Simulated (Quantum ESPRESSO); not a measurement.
The system is BeAl5N.

```
Be Al N
1.0
     3.84376    0.00000    0.00000
     0.00000    3.84376    0.00000
     0.00000    0.00000    6.17540
Be Al N
1 5 1
Direct
  0.00000 0.00000 0.50000
  0.50000 0.50000 0.00000
  0.00000 0.50000 0.69300
  0.50000 0.00000 0.30700
  0.00000 0.50000 0.30700
  0.50000 0.00000 0.69300
  0.00000 0.00000 0.00000
```

The cell was built by a generator and needn't be a form met in nature.

Base run:

* Program: Quantum ESPRESSO 7.5
* Functional: PBE
* Potentials or basis: SSSP 1.3 efficiency PBE
* Cutoff: 816 eV
* Density cutoff: 6531 eV
* k mesh: 7 × 7 × 5
* Occupations: fermi-dirac, width 0.05 eV
* Spin: no spin polarisation

Its results: band gap on the k mesh none (metal or under the smearing width); pressure 13.6 GPa; largest force 2.475 eV/Å.

Question: The run is repeated on the same cell with these changes: functional from PBE to optB88-vdW; occupations from fermi-dirac, width 0.05 eV to fermi-dirac, width 0.136 eV. What comes out?

Answer: Band gap on the k mesh none (metal or under the smearing width); pressure 14.4 GPa; largest force 2.447 eV/Å.

Caveats: forces of over 1 eV/Å show positions far from the minimum, so gaps and moduli don't describe the material at rest (some runs); the potentials were made for another functional, which shifts forces and pressure (some runs).

Wall times with 7 atoms in the input: PBE single point, 36 s; optB88-vdW single point, 94 s. They ran on one thread of AMD EPYC 9R45 (Zen 5). This isn't a like-for-like benchmark. The hosts were shared, so the times are rough.
